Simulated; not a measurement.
The elements of this relaxed trial crystal are hidden behind letters.

```
lattice vectors (Å)
   3.0215    0.0000    0.0000
  -1.5107    2.6167    0.0000
   0.0000    0.0000    4.6265
fractional positions
X 0.6667 0.3333 0.7178
X 0.3333 0.6667 0.2822
Z 0.0000 0.0000 0.0000
```

The calculation used DFT PBE, scalar-relativistic, plane waves, PAW. Cutoff 420 eV, Γ-centred 12×12×8 mesh (3-atom cell), Gaussian smearing of 0.10 eV, no spin polarisation.

```
Space group                                : P-3m1 (No. 164)
Conventional cell                          : a = 3.021 Å, c = 4.627 Å
Volume per atom                            : 12.19 Å³
Density                                    : 6.66 g/cm³
Energy over the elements                   : −0.74 eV/atom
Gap on the 12×12×8 mesh of the 3-atom cell : 0 eV (a metal)
```

Energies are uncorrected and count from the elements' standard states at the same level.

**Question.** X is a d-block element of period 4 and Z is a p-block element of period 2. Which elements are they?

**Answer.** X = Zn, Z = O, so the formula is Zn2O, here in the anti-cadmium iodide type. Density times volume gives a mean mass of 6.66 × 12.19/1.6605 = 48.9 u per atom, and this set has 48.9 u. Among the elements that the hints allow, noble gases aside, only these give it. Zn is surrounded by 3 O at 2.18 Å and 3 Zn at 2.67 Å; around O lie 6 Zn at 2.18 Å.

A later test with randomly moved atoms came back to the same energy, though modes that don't fit the test's cell weren't probed. Another cell of the same search, in P3m1, lies 75 meV/atom lower, so this cell isn't the stable form at this level.

Wall time of the runs, where recorded: PBE single point (2 runs, 3 atoms), 8.3 to 8.5 s each; PBE cell relaxation (3 runs, 3 to 6 atoms), 21 s to 5.6 min each. They ran on one thread of Intel Xeon at 2.5 GHz (Skylake/Cascade Lake). Launch command: `dft run input.yaml --threads 1 --pin off --max-ram 2560MiB --backend cpu --events-out ev --progress --plain --runs-dir out`. The times give a sense of scale, and aren't a controlled comparison. The hosts were shared, so the times are rough. The program was a development build.
